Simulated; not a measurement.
# LaAs (rocksalt): zero-pressure volume and bulk modulus with RPBE

One table from this session's results is given with a row withheld; the runs are named, their logs left out.

Program: an electronic-structure code. Level of theory: DFT RPBE, scalar-relativistic, plane waves, PAW. These are calculated values, not measurements.

1 further run of the same task is left out (set aside as unsound or not needed).

## The starting structure

It takes space group Fm-3m (No. 225, cubic). Conventional cell: a = 6.125 Å, b = 6.125 Å, c = 6.125 Å, α = 90.00°, β = 90.00°, γ = 90.00°. La (site symmetry m-3m) is surrounded by 6 As at 3.06 Å. Around As (site symmetry m-3m) lie 6 La at 3.06 Å.

Coordinates:

```xyz
2
Lattice="0.0000 3.0625 3.0625 3.0625 0.0000 3.0625 3.0625 3.0625 0.0000" Properties=species:S:1:pos:R:3 pbc="T T T"
La    3.0625    3.0625    3.0625
As    0.0000    0.0000    0.0000
```

An earlier run on this cell at PBE gave 2.44 GPa at 28.723 Å³/atom (6×6×6 mesh), no gap.

Set-up of the first run:

File input.yaml:

```yaml
crystal:
  lattice:
    - [0.0, 3.0624999861, 3.0624999861]
    - [3.0624999861, 0.0, 3.0624999861]
    - [3.0624999861, 3.0624999861, 0.0]
  atoms:
    - { symbol: La, position: [0.5, 0.5, 0.5] }
    - { symbol: As, position: [0.0, 0.0, 0.0] }
basis:
  ecutwfc: 420
  ecutrho_ratio: 4
kpoints:
  mp_grid: { grid: [6, 6, 6] }
hamiltonian:
  xc: rpbe
scf:
  occupations: { method: gaussian, width: 0.05 }
output:
  forces: true
  stress: true
  eigenvalues: true
```

Started as:

```bash
> dft run input.yaml --threads 4 --pin off --max-ram 6144MiB --backend cpu --events-out ev --progress --plain --runs-dir out
```

Among the steps run: At the given cell; Stepping to 29.516 Å³/atom; Stepping to 30.502 Å³/atom; Volume × 0.98 of the new zero; Volume × 1.02 of the new zero; Volume × 0.96 of the new zero; Volume × 1.04 of the new zero.

One of the session's tables, all rows but one given; the rest of the session is left out.

It belongs to the step «Energy and pressure against volume». 

```
volume (Å³/atom)  energy (meV/atom)  pressure (GPa)
          29.282               9.72            2.69
          29.892               2.28            1.26
          30.502               0.00           -0.01
          31.112                  ?               ?
          31.722               8.66           -2.17
```

Estimate the missing values for volume (Å³/atom) = 31.112.

Worked estimate for «energy (meV/atom)». A straight line through the neighbours (30.502, 0.00) and (31.722, 8.66) gives 0.00 + (8.66 − 0.00) × (31.112 − 30.502) / (31.722 − 30.502) = 4.33; a parabola fitted to 3 rows on both sides gives 2.13.

As computed: energy (meV/atom): 2.31; pressure (GPa): -1.15. In «energy (meV/atom)» the line misses by +2.02 and the parabola by -0.18.

Wall-clock times with 2 atoms in the input, where recorded: RPBE single point (7 runs), 0.43 to 1.5 s each; PBE single point, 1.4 s. They ran on 4 threads of Intel Xeon Platinum 8488C (Sapphire Rapids). The times give a sense of scale, and aren't a controlled comparison. The hosts were shared with other jobs. The program was a development build.
